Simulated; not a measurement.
Energy, volume and coordination in SiGe3C4

These are results of an electronic-structure code, DFT PBE, scalar-relativistic, plane waves, PAW, not measurements. Settings: cutoff 420 eV, Γ-centred meshes spaced at most about 0.3 Å⁻¹ (2π included), Gaussian smearing. No spin polarisation.

Temperature and zero-point effects are left out. Rows are sorted by volume; energies count from the lowest form computed. Coordination counts C atoms around Ge and Si (those within 1.25 times the shortest such distance or 1.15 times the sum of covalent radii).

| row | form | source | atoms | coordination | V (Å³/atom) | gap on mesh (eV) | ΔE (meV/atom) |
| --- | --- | --- | --- | --- | --- | --- | --- |
| 1 | I-42m | invented | 8 | Si 4, Ge 4 | 11.8 | 1.67 | 0 |
| 2 | P-43m | invented | 8 | Si 4, Ge 4 | 11.8 | 1.77 | 4 |
| 3 | P-4m2 | invented | 8 | Si 4, Ge 4 | 11.8 | 1.57 | 7 |
| 4 | P3m1 | invented | 8 | Si 4, Ge 4 | 11.8 | 2.23 | ? |
| 5 | P3m1 | invented | 8 | Si 4, Ge 4 | 11.8 | 1.80 | 15 |

The cell of row 4:

```xyz
8
Lattice="3.2090 0.0000 0.0000 -1.6045 2.7790 0.0000 0.0000 0.0000 10.5627" Properties=species:S:1:pos:R:3 pbc="T T T"
Si    0.0000    0.0000    7.9581
Ge    1.6045    0.9263   10.5484
Ge    1.6045    0.9263    5.3455
Ge    0.0000    0.0000    2.6636
C     1.6045    0.9263    1.9850
C     1.6045    0.9263    7.3613
C     0.0000    0.0000    4.6640
C     0.0000    0.0000    9.8581
```

Question: Estimate the missing energy, and say where the row ranks.

Answer: 16 meV/atom, which puts it level, within the accuracy, with row 5, the highest in the table. Counting C atoms around Ge and Si, row 4 and the lowest form (row 1) both have Si 4, Ge 4.

An observed structure of this formula, if there is one, may be missing.

Kohn–Sham gaps at this level usually fall short of measured ones. Cells relaxed within their symmetry can be saddle points. Some structure types and database cells were kept out of the candidates from the start, so a known form may be missing.
